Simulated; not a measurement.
All numbers below come from DFT PBE, scalar-relativistic, plane waves, PAW. Cutoff 420 eV, Γ-centred meshes of about 0.25 Å⁻¹ or finer for metals and 0.3 Å⁻¹ for insulators (2π included), Gaussian smearing. No spin polarisation.

All energies are static (0 K, no zero-point motion).

Compare these two cells of GeMo3Pt, each relaxed at this level.

A.

```
CELL_PARAMETERS angstrom
3.70986 0.00000 0.00000
0.00000 3.70986 0.00000
0.00000 0.00000 6.68233
ATOMIC_POSITIONS crystal
Ge 0.00000 0.00000 0.04951
Mo 0.50000 0.00000 0.37242
Mo 0.00000 0.50000 0.37242
Mo 0.50000 0.50000 0.03952
Pt 0.50000 0.50000 0.65460
```

B.

```
CELL_PARAMETERS angstrom
3.89722 2.25006 3.08892
-3.89722 2.25006 3.08892
0.00000 -4.50013 3.08892
ATOMIC_POSITIONS crystal
Ge 0.25000 0.25000 0.25000
Ge 0.75000 0.75000 0.75000
Mo 0.91544 0.58456 0.25000
Mo 0.25000 0.91544 0.58456
Mo 0.58456 0.25000 0.91544
Mo 0.08456 0.41544 0.75000
Mo 0.75000 0.08456 0.41544
Mo 0.41544 0.75000 0.08456
Pt 0.00000 0.00000 0.00000
Pt 0.50000 0.50000 0.50000
```

**Question.** Which would you expect to be lower, and how large is the difference?

**Answer.** A is lower, by 33 meV/atom. A has space group P4mm (No. 99), 18.4 Å³/atom and no gap on its mesh; B has space group R-3c (No. 167), 16.3 Å³/atom and no gap. Counting Mo or Pt atoms around Ge (for each partner element, those within 1.25 times its shortest distance or 1.15 times the sum of covalent radii, where it is the nearest in units of that sum or under 1.3; a plus sign parts groups by distance over the sum of covalent radii), A has Ge 8 and B has Ge 5+6. The lower one is the more open, so pressure narrows the difference. Even the lower one lies +0.38 eV/atom against the reference forms of the elements (uncorrected), so neither is stable at this level. In A, around Ge lie 4 Mo at 2.62 Å and 4 Mo at 2.85 Å; Mo on a site of symmetry 2mm is surrounded by 4 Mo at 2.62 Å, 2 Pt at 2.65 Å, 2 Ge at 2.85 Å and 2 Mo at 2.90 Å; Pt is surrounded by 5 Mo at 2.57–2.65 Å; 1 more site not described. In B, around Ge lie 2 Pt at 2.32 Å, 3 Mo at 2.61 Å and 6 Mo at 3.02 Å; around Mo lie 1 Ge at 2.61 Å, 2 Pt at 2.71 Å, 2 Ge at 3.02 Å and 8 Mo at 3.02–3.09 Å; around Pt lie 2 Ge at 2.32 Å and 6 Mo at 2.71 Å. Both come from trial cells of a structure search, whose lowest cell (P6_3/m, 16.5 Å³/atom) lies 123 meV/atom below the lower of the two.

Spin–orbit coupling, which can matter for Pt, is left out. Trial moments fell under 0.15 μB along the way in P4mm and R-3c; another start might hold them. Cells relaxed within their symmetry can be saddle points. Some structure types and database cells were kept out of the candidates from the start, so a known form may be missing.

Wall-clock times with 5 to 10 atoms in the input, where recorded: PBE single point (2 runs), 46 to 60 s each; PBE cell relaxation (3 runs), 2.1 to 3.2 min each. They ran on one thread of Intel Xeon at 2.7 GHz. Launch command: `dft run input.yaml --threads 1 --pin off --max-ram 2560MiB --backend cpu --events-out ev --progress --plain --runs-dir out`. This isn't a like-for-like benchmark. The hosts were shared, so the times are rough. The program was a development build.
